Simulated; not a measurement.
## Ca₃As₂: reading a single point

```
Ca As
1.0
    -0.00091    4.71602    0.00057
     4.71524   -0.00091    0.00076
     2.35588    2.35660   -7.92007
Ca As
3 2
Direct
  0.50602 0.03389 0.97221
  0.02422 0.48508 0.98347
  0.69029 0.70517 0.66033
  0.14636 0.00731 0.76499
  0.84998 0.89723 0.28218
```

Single point with PBE, no spin polarisation. Cutoff 420 eV, PAW datasets, 4×4×3 (shifted by 0.5, 0.5, 0.5 steps) k mesh, fermi-dirac filling (width 0.1 eV).

(1) What is the formation energy?

(2) What happens at the Fermi level?

(3) Describe some of the short contacts.

(4) Which atom feels the largest force, and which way?

Origin: a cell with a point defect, so it need not be a known compound. Caveats: many states at the Fermi level without spin polarisation, so a magnetic state may lie lower; the k mesh is coarse if the cell is a metal; atoms or cell far from equilibrium.

## Answers

(1) -0.26 eV an atom against the elements' usual phases (free molecules for gases, crystals otherwise, with no correction for O₂ or N₂), so it is bound against them; other compounds may still compete. Relaxing would lower it.

(2) It is a metal on this mesh, though the bands barely overlap, with about 7 states/eV a cell as the mean within 0.25 eV of the Fermi level.

(3) Ca–As at 2.61 Å: least valence density 0.31 e/Å³ and ELF 0.23 there. Ca–Ca at 3.11 Å: least valence density 0.06 e/Å³ and ELF 0.03 there. These are pseudo-fields; inside the PAW spheres they differ from the all-electron ones.

(4) The largest is on Ca2: 2.28 eV/Å, components (-0.72, -0.33, -2.14). It makes 150° with the line to a nearest neighbour, As4 at 2.61 Å, pointing away from it.

Run time: the run behind this (5 atoms in its input) took 20 s (wall time) on 2 threads (processor not recorded). The program was a development build.
